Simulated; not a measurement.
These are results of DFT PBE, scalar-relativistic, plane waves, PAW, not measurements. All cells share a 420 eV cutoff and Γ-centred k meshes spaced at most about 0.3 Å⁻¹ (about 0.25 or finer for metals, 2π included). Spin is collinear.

Temperature and zero-point effects are left out.

Two forms of ScCdC4N4 were relaxed alike.

1. (parallel moments up to 0.4 μB) Space group P-43m (No. 215), cubic, a = 6.506 Å. Sc is surrounded by 4 C at 2.28 Å; Cd has 4 N at 2.19 Å; C has 1 N at 1.17 Å and 1 Sc at 2.28 Å; around N lie 1 C at 1.17 Å and 1 Cd at 2.19 Å.

2. (parallel moments up to 0.4 μB) Space group P-43m (No. 215), cubic, a = 6.398 Å. Sc has 4 N at 2.14 Å; Cd has 4 C at 2.23 Å; C is surrounded by 1 N at 1.17 Å and 1 Cd at 2.23 Å; N has 1 C at 1.17 Å and 1 Sc at 2.14 Å.

Question: Which arrangement of the elements on these sites is preferred, and by what margin?

Answer: Cell 2 is lower, by 120 meV/atom. The two share one framework of sites and differ in which element sits where. Cell 1 has space group P-43m (No. 215), 27.5 Å³/atom and no gap on its mesh; cell 2 has space group P-43m (No. 215), 26.2 Å³/atom and no gap. The shortest distance is 1.17 Å (C–N) in cell 1 and 1.17 Å (C–N) in cell 2. The denser one is the lower, and pressure would at first widen the difference. Even the lower one lies +0.14 eV/atom against the reference forms of the elements (uncorrected), a margin that errors in the energy of the gaseous reference can exceed. Both come from invented guesses.

Another magnetic order may lie lower. Cells relaxed within their symmetry can be saddle points.
